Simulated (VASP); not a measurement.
# PbSe (Fm-3m) in VASP: notebook

Runs on PbSe. Level: r2SCAN. Tasks: single point.

Program: VASP 6.6.1. These are calculated values, not measurements. Logs are shortened: lines on timing, memory, paths and dates and some standing lists are left out, and cuts for length are marked.

**The experiment to reproduce.**

A printed reference work, monograph reports, for a bulk crystal of PbSe at 300 K: band gap 0.28 eV (direct).

How close the calculation comes is told below.

### Step 1. The cell of the first run

It takes space group Fm-3m (No. 225, cubic). The conventional cell has a = 6.239 Å, b = 6.239 Å, c = 6.239 Å, α = 90.00°, β = 90.00°, γ = 90.00°. Pb (site symmetry m-3m) has 6 Se at 3.12 Å within 4.1 Å. Within 4.1 Å of Se (site symmetry m-3m) lie 6 Pb at 3.12 Å.

### Step 2. Single point, r2SCAN (30.36 Å³/atom)

POSCAR reads:

```
PbSe
1.0
    0.0000000000      3.1195524477      3.1195524477
    3.1195524477      0.0000000000      3.1195524477
    3.1195524477      3.1195524477      0.0000000000
Pb Se
1 1
Direct
    0.0000000000      0.0000000000      0.0000000000
    0.5000000000      0.5000000000      0.5000000000
```

INCAR.step1 reads:

```
PREC = Accurate
ENCUT = 550
ISMEAR = 0
SIGMA = 0.02
LREAL = False
LASPH = True
NELM = 120
NBANDS = 17
GGA = PE
ALGO = Normal
EDIFF = 1E-5
LWAVE = True
LCHARG = False
GGA_COMPAT = False
```

INCAR.step2 reads:

```
PREC = Accurate
ENCUT = 550
EDIFF = 1E-6
ISMEAR = 0
SIGMA = 0.02
LREAL = False
LASPH = True
NELM = 120
ALGO = Normal
ISIF = 2
LWAVE = False
LCHARG = False
METAGGA = R2SCAN
LMIXTAU = True
NBANDS = 17
ISTART = 1
GGA_COMPAT = False
```

KPOINTS reads:

```
regular mesh
0
Gamma
  10 10 10
```

Potentials or basis: VASP PAW PBE potentials, release 64 (Pb_d, Se).

Launch:

```
cat potpaw_PBE.64/Pb_d/POTCAR potpaw_PBE.64/Se/POTCAR > POTCAR
cp INCAR.step1 INCAR
mpirun -np 1 vasp_std > vasp.out
cp INCAR.step2 INCAR
mpirun -np 1 vasp_std > vasp.out
```

OUTCAR:

```text
PREC = Accurate
   ENCUT = 550
   EDIFF = 1E-6
   ISMEAR = 0
   LREAL = False
   LASPH = True
   NELM = 120
   ISIF = 2
   METAGGA = R2SCAN
   ISTART = 1

 ion  position               nearest neighbor table
   1  0.000  0.000  0.000-   2 3.12   2 3.12   2 3.12   2 3.12   2 3.12   2 3.12
   2  0.500  0.500  0.500-   1 3.12   1 3.12   1 3.12   1 3.12   1 3.12   1 3.12

  LATTYP: Found a face centered cubic cell.
 ALAT       =     6.2391048954

  Lattice vectors:

 A1 = (   0.0000000000,   3.1195524477,   3.1195524477)
 A2 = (   3.1195524477,   0.0000000000,   3.1195524477)
 A3 = (   3.1195524477,   3.1195524477,   0.0000000000)

Analysis of symmetry for initial positions (statically):
=====================================================================
 Subroutine PRICEL returns:
 Original cell was already a primitive cell.

 Routine SETGRP: Setting up the symmetry group for a
 face centered cubic supercell.

 Subroutine GETGRP returns: Found 48 space group operations
 (whereof 48 operations were pure point group operations)
 out of a pool of 48 trial point group operations.

The static configuration has the point symmetry O_h .

Analysis of symmetry for dynamics (positions and initial velocities):
=====================================================================
 Subroutine PRICEL returns:
 Original cell was already a primitive cell.

 Routine SETGRP: Setting up the symmetry group for a
 face centered cubic supercell.

 Subroutine GETGRP returns: Found 48 space group operations
 (whereof 48 operations were pure point group operations)
 out of a pool of 48 trial point group operations.

The dynamic configuration has the point symmetry O_h .

 Subroutine INISYM returns: Found 48 space group operations
 (whereof 48 operations are pure point group operations),
 and found     1 'primitive' translations

----------------------------------------------------------------------------------------

                                     Primitive cell

  volume of cell :      60.7165

  direct lattice vectors                    reciprocal lattice vectors
     0.000000000  3.119552448  3.119552448    -0.160279402  0.160279402  0.160279402
     3.119552448  0.000000000  3.119552448     0.160279402 -0.160279402  0.160279402
     3.119552448  3.119552448  0.000000000     0.160279402  0.160279402 -0.160279402

  length of vectors
     4.411713380  4.411713380  4.411713380     0.277612067  0.277612067  0.277612067

  position of ions in fractional coordinates (direct lattice)
     0.000000000  0.000000000  0.000000000
     0.500000000  0.500000000  0.500000000

  ion indices of the primitive-cell ions
   primitive index   ion index
                 1           1
                 2           2

----------------------------------------------------------------------------------------

 KPOINTS: regular mesh

Automatic generation of k-mesh.
 Grid dimensions read from file:
 generate k-points for:   10   10   10

 Generating k-lattice:

  Cartesian coordinates                     Fractional coordinates (reciprocal lattice)
    -0.016027940  0.016027940  0.016027940     0.100000000  0.000000000  0.000000000
     0.016027940 -0.016027940  0.016027940     0.000000000  0.100000000  0.000000000
     0.016027940  0.016027940 -0.016027940     0.000000000  0.000000000  0.100000000

  Length of vectors
     0.027761207  0.027761207  0.027761207

  Shift w.r.t. Gamma in fractional coordinates (k-lattice)
     0.000000000  0.000000000  0.000000000

 Subroutine IBZKPT returns following result:
 ===========================================

 Found     47 irreducible k-points:

 Following reciprocal coordinates:
            Coordinates               Weight
  0.000000  0.000000  0.000000      1.000000
  0.100000  0.000000  0.000000      8.000000
  0.200000  0.000000  0.000000      8.000000
  0.300000  0.000000  0.000000      8.000000
  0.400000  0.000000  0.000000      8.000000
  0.500000  0.000000  0.000000      4.000000
[... 16 lines left out ...]
  0.300000  0.300000  0.000000      6.000000
  0.400000  0.300000  0.000000     24.000000
 [... further k-points ...]
   k-points           NKPTS =     47   k-points in BZ     NKDIM =     47   number of bands    NBANDS=     17
   number of dos      NEDOS =    301   number of ions     NIONS =      2
   total plane-waves  NPLWV =  46656
   dimension x,y,z NGX =    36 NGY =   36 NGZ =   36
   dimension x,y,z NGXF=    72 NGYF=   72 NGZF=   72
   ions per type =               1   1
   NGX,Y,Z   is equivalent  to a cutoff of  13.57, 13.57, 13.57 a.u.
   NGXF,Y,Z  is equivalent  to a cutoff of  27.13, 27.13, 27.13 a.u.
 SYSTEM =  unknown system
   PREC   = accura    normal or accurate (medium, high low for compatibility)
   ISTART =      1    job   : 0-new  1-cont  2-samecut
   ICHARG =      0    charge: 1-file 2-atom 10-const
   ISPIN  =      1    spin polarized calculation?
   LNONCOLLINEAR =      F non collinear calculations
[... 100 lines left out ...]
      3     -13.1619      2.00000
      4     -13.1458      2.00000
      5     -13.1458      2.00000
      6      -8.8798      2.00000
[... 9 lines left out ...]
     16      12.9717      0.00000
     17      16.2484      0.00000

 k-point     5 :       0.4000    0.0000    0.0000
  band No.  band energies     occupation
      1     -13.1771      2.00000
      2     -13.1771      2.00000
      3     -13.1612      2.00000
      4     -13.1393      2.00000
      5     -13.1393      2.00000
      6      -8.5977      2.00000
[... 9 lines left out ...]
     16      14.0887      0.00000
     17      15.6976      0.00000

 k-point     6 :       0.5000    0.0000    0.0000
  band No.  band energies     occupation
      1     -13.1790      2.00000
      2     -13.1790      2.00000
      3     -13.1610      2.00000
      4     -13.1368      2.00000
      5     -13.1368      2.00000
      6      -8.4729      2.00000
[... 9 lines left out ...]
     16      14.9378      0.00000
     17      14.9378      0.00000

 k-point     7 :       0.1000    0.1000    0.0000
  band No.  band energies     occupation
      1     -13.1654      2.00000
      2     -13.1628      2.00000
      3     -13.1609      2.00000
      4     -13.1609      2.00000
      5     -13.1562      2.00000
      6      -9.3460      2.00000
[... 9 lines left out ...]
     16      11.9306      0.00000
     17      13.1983      0.00000

 k-point     8 :       0.2000    0.1000    0.0000
  band No.  band energies     occupation
      1     -13.1698      2.00000
      2     -13.1654      2.00000
      3     -13.1608      2.00000
      4     -13.1566      2.00000
      5     -13.1520      2.00000
      6      -9.1865      2.00000
[... 9 lines left out ...]
     16      12.5793      0.00000
     17      14.0739      0.00000
[... 203 lines left out ...]
      1     -13.2043      2.00000
      2     -13.1656      2.00000
      3     -13.1606      2.00000
      4     -13.1438      2.00000
      5     -13.1349      2.00000
      6      -8.3725      2.00000
[... 9 lines left out ...]
     16      15.2998      0.00000
     17      15.6896      0.00000

 k-point    20 :      -0.4000    0.2000    0.0000
  band No.  band energies     occupation
      1     -13.1988      2.00000
      2     -13.1695      2.00000
      3     -13.1558      2.00000
      4     -13.1452      2.00000
      5     -13.1380      2.00000
      6      -8.3414      2.00000
[... 9 lines left out ...]
     16      14.0981      0.00000
     17      16.3558      0.00000

 k-point    21 :      -0.3000    0.2000    0.0000
  band No.  band energies     occupation
      1     -13.1883      2.00000
      2     -13.1711      2.00000
      3     -13.1561      2.00000
      4     -13.1449      2.00000
      5     -13.1445      2.00000
      6      -8.5113      2.00000
[... 9 lines left out ...]
     16      14.2627      0.00000
     17      15.4735      0.00000

 k-point    22 :      -0.2000    0.2000    0.0000
  band No.  band energies     occupation
      1     -13.1768      2.00000
      2     -13.1703      2.00000
      3     -13.1598      2.00000
      4     -13.1512      2.00000
      5     -13.1447      2.00000
      6      -8.7777      2.00000
[... 9 lines left out ...]
     16      14.1930      0.00000
     17      14.8643      0.00000

 k-point    23 :       0.3000    0.3000    0.0000
  band No.  band energies     occupation
      1     -13.2138      2.00000
      2     -13.1731      2.00000
      3     -13.1478      2.00000
      4     -13.1414      2.00000
      5     -13.1414      2.00000
      6      -8.6792      2.00000
[... 9 lines left out ...]
     16      14.7466      0.00000
     17      15.2568      0.00000

 k-point    24 :       0.4000    0.3000    0.0000
  band No.  band energies     occupation
      1     -13.2275      2.00000
      2     -13.1730      2.00000
      3     -13.1493      2.00000
      4     -13.1376      2.00000
      5     -13.1352      2.00000
      6      -8.4608      2.00000
[... 9 lines left out ...]
     16      15.4509      0.00000
     17      16.1347      0.00000

 [... further k-points ...]

------------------------ aborting loop because EDIFF is reached ----------------------------------------

  FORCE on cell =-STRESS in cart. coord.  units (eV):
  Direction    XX          YY          ZZ          XY          YZ          ZX
  --------------------------------------------------------------------------------------
  -------------------------------------------------------------------------------------
  Total       -0.5373978     -0.5373978     -0.5373978      0.0000000      0.0000000      0.0000000
  in kB      -14.1807629    -14.1807629    -14.1807629      0.0000000      0.0000000      0.0000000
  external PRESSURE =     -14.1807629 kB  Pullay stress =       0.0000000 kB

 VOLUME and BASIS-vectors are now :
 -----------------------------------------------------------------------------
  energy-cutoff  :      550.00
  volume of cell :       60.72
      direct lattice vectors                 reciprocal lattice vectors
     0.000000000  3.119552448  3.119552448    -0.160279402  0.160279402  0.160279402
     3.119552448  0.000000000  3.119552448     0.160279402 -0.160279402  0.160279402
     3.119552448  3.119552448  0.000000000     0.160279402  0.160279402 -0.160279402

 POSITION                                       TOTAL-FORCE (eV/Angst)
 -----------------------------------------------------------------------------------
      0.00000      0.00000      0.00000         0.000000      0.000000     -0.000000
      3.11955      3.11955      3.11955        -0.000000     -0.000000      0.000000
 -----------------------------------------------------------------------------------
    total drift:                                0.000000      0.000000      0.000000

  FREE ENERGIE OF THE ION-ELECTRON SYSTEM (eV)
  ---------------------------------------------------
  free  energy   TOTEN  =       -71.9315655806 eV

  energy  without entropy=      -71.9315655806  energy(sigma->0) =      -71.93156558
```

Wall time 3.9 min (1 thread of Intel Xeon (Emerald Rapids), shared host); peak memory 0.24 GiB.

What came out:

```yaml
Free_energy: -71.9316 eV
Pressure: -1.4 GPa
Band_gap_on_the_k_mesh: 0.76 eV
```

Caveat: the PAW data sets were made with another functional, which shifts forces and pressure a little; spin-orbit coupling is left out, which moves the levels of the heavy elements.

### Step 3. Single point, r2SCAN

This run uses another cell than the first one, of 29.47 Å³/atom.

POSCAR reads:

```
PbSe
1.0
    0.0000000000      3.0889666318      3.0889666318
    3.0889666318      0.0000000000      3.0889666318
    3.0889666318      3.0889666318      0.0000000000
Pb Se
1 1
Direct
    0.0000000000      0.0000000000      0.0000000000
    0.5000000000      0.5000000000      0.5000000000
```

INCAR.step1 reads:

```
ALGO     = Normal         # electronic algorithm
EDIFF    = 1E-5           # SCF threshold, eV
ENCUT    = 550            # plane-wave cutoff, eV
GGA      = PE             # functional
GGA_COMPAT= F            
ISMEAR   = 0              # smearing method
LASPH    = T              # aspherical terms in the spheres
LCHARG   = F              # write CHGCAR
LREAL    = F              # projectors in reciprocal space
LWAVE    = T              # write WAVECAR
NBANDS   = 17             # bands
NELM     = 120            # most SCF steps
PREC     = Accurate       # precision mode
SIGMA    = 0.02           # smearing width, eV
```

INCAR.step2 reads:

```
ALGO     = Normal         # electronic algorithm
EDIFF    = 1E-6           # SCF threshold, eV
ENCUT    = 550            # plane-wave cutoff, eV
GGA_COMPAT= F            
ISIF     = 2              # what is computed and relaxed
ISMEAR   = 0              # smearing method
ISTART   = 1            
LASPH    = T              # aspherical terms in the spheres
LCHARG   = F              # write CHGCAR
LMIXTAU  = T            
LREAL    = F              # projectors in reciprocal space
LWAVE    = F              # write WAVECAR
METAGGA  = R2SCAN         # meta-GGA
NBANDS   = 17             # bands
NELM     = 120            # most SCF steps
PREC     = Accurate       # precision mode
SIGMA    = 0.02           # smearing width, eV
```

KPOINTS reads:

```
k-points
0
Gamma
  10 10 10
```

Potentials or basis: VASP PAW PBE potentials, release 64 (Pb_d, Se).

Launch:

```
cat potpaw_PBE.64/Pb_d/POTCAR potpaw_PBE.64/Se/POTCAR > POTCAR
cp INCAR.step1 INCAR
mpirun -np 1 vasp_std > vasp.out
cp INCAR.step2 INCAR
mpirun -np 1 vasp_std > vasp.out
```

Wall time 3.2 min (1 thread of Intel Xeon 8481C, shared host); peak memory 0.24 GiB.

Results (log left out):

```yaml
Free_energy: -71.9391 eV
Pressure: 0.0 GPa
Band_gap_on_the_k_mesh: 0.67 eV
```

Levels at points of the mesh, in eV from the valence-band top:
| k point | band 8 | band 9 | band 10 | band 11 | band 12 | band 13 |
| --- | --- | --- | --- | --- | --- | --- |
| (0.00, 0.00, 0.00) | -1.87 | -1.87 | -1.87 | 5.00 | 5.00 | 5.00 |
| (0.50, 0.00, 0.00) | -1.48 | -1.48 | 0.00 | 0.67 | 2.00 | 2.00 |
| (0.50, 0.50, 0.00) | -4.89 | -3.19 | -3.19 | 4.16 | 5.91 | 5.91 |

Caveat: the PAW data sets were made with another functional, which shifts forces and pressure a little; spin-orbit coupling is left out, which moves the levels of the heavy elements.

### Step 4. Single point, r2SCAN (32.13 Å³/atom)

This run uses another cell than the first one, of 32.13 Å³/atom.

POSCAR reads:

```
PbSe
1.0
    0.0000000000      3.1789867373      3.1789867373
    3.1789867373      0.0000000000      3.1789867373
    3.1789867373      3.1789867373      0.0000000000
Pb Se
1 1
Direct
    0.0000000000      0.0000000000      0.0000000000
    0.5000000000      0.5000000000      0.5000000000
```

INCAR.step1 reads:

```
SYSTEM = PbSe
  PREC = Accurate
  ENCUT = 550
  ISMEAR = 0
  SIGMA = 0.02
  LREAL = .FALSE.
  LASPH = .TRUE.
  NELM = 120
  NBANDS = 17
  GGA = PE
  ALGO = Normal
  EDIFF = 1E-5
  LWAVE = .TRUE.
  LCHARG = .FALSE.
  GGA_COMPAT = .FALSE.
```

INCAR.step2 reads:

```
SYSTEM = PbSe
  PREC = Accurate
  ENCUT = 550
  EDIFF = 1E-6
  ISMEAR = 0
  SIGMA = 0.02
  LREAL = .FALSE.
  LASPH = .TRUE.
  NELM = 120
  ALGO = Normal
  ISIF = 2
  LWAVE = .FALSE.
  LCHARG = .TRUE.
  METAGGA = R2SCAN
  LMIXTAU = .TRUE.
  LELF = .TRUE.
  LVHAR = .TRUE.
  NBANDS = 17
  ISTART = 1
  GGA_COMPAT = .FALSE.
```

KPOINTS reads:

```
Automatic mesh
0
G
  10 10 10
  0 0 0
```

Launch:

```
cat potpaw_PBE.64/Pb_d/POTCAR potpaw_PBE.64/Se/POTCAR > POTCAR
cp INCAR.step1 INCAR
mpirun -np 1 vasp_std > vasp.out
cp INCAR.step2 INCAR
mpirun -np 1 vasp_std > vasp.out
```

Run time: 5.3 min. Hardware: 1 thread of Intel Xeon 8481C, shared host; peak memory 0.25 GiB.

It converged, with:

```
Free energy            : -71.8749 eV
Pressure               : -3.7 GPa
Band gap on the k mesh : 0.91 eV
```

Levels at points of the mesh, in eV from the valence-band top:
```tsv
k point	band 7	band 8	band 9	band 10	band 11	band 12	band 13	band 14
(0.00, 0.00, 0.00)	-6.47	-1.43	-1.43	-1.43	4.85	4.85	4.85	7.27
(0.50, 0.00, 0.00)	-8.39	-1.09	-1.09	0.00	0.91	2.22	2.22	8.99
(0.50, 0.50, 0.00)	-7.31	-4.14	-2.61	-2.61	4.55	5.62	5.62	6.04
```

Caveat: the cell stands under tension; the PAW data sets were made with another functional, which shifts forces and pressure a little; spin-orbit coupling is left out, which moves the levels of the heavy elements. A k mesh can miss the band edges.

### Step 5. The runs side by side

| cell | gap on the mesh (eV) | pressure (GPa) |
| --- | --- | --- |
| a = 4.412 Å, angles 60.0°, 2 atoms | 0.76 | -1.4 |
| a = 4.368 Å, angles 60.0°, 2 atoms | 0.67 | 0.0 |
| a = 4.496 Å, angles 60.0°, 2 atoms | 0.91 | -3.7 |

Alike in all rows: task single point; level r2SCAN; potentials or basis VASP PAW PBE potentials, release 64 (Pb_d, Se); no spin polarisation; k mesh 10 × 10 × 10; cutoff (eV) 550; smearing gaussian 0.02 eV.

Caveats: the PAW data sets were made with another functional, which shifts forces and pressure a little; spin-orbit coupling is left out, which moves the levels of the heavy elements; the cell stands under tension (at least some runs).

Absolute energies hang on the potentials; compare differences alone.

### Step 6. How close it comes

Step 3. A measured gap of PbSe is 0.28 eV (direct; 300 K; a printed reference work, monograph); the calculated 0.67 eV misses it by +0.39 eV. 2 values of this kind are on record (0.15 to 0.28 eV); this one was drawn at random. Spin-orbit coupling on Pb, Se is left out. The value is that of r2SCAN on a finite k mesh, which can miss the band edges, without temperature or zero-point motion.
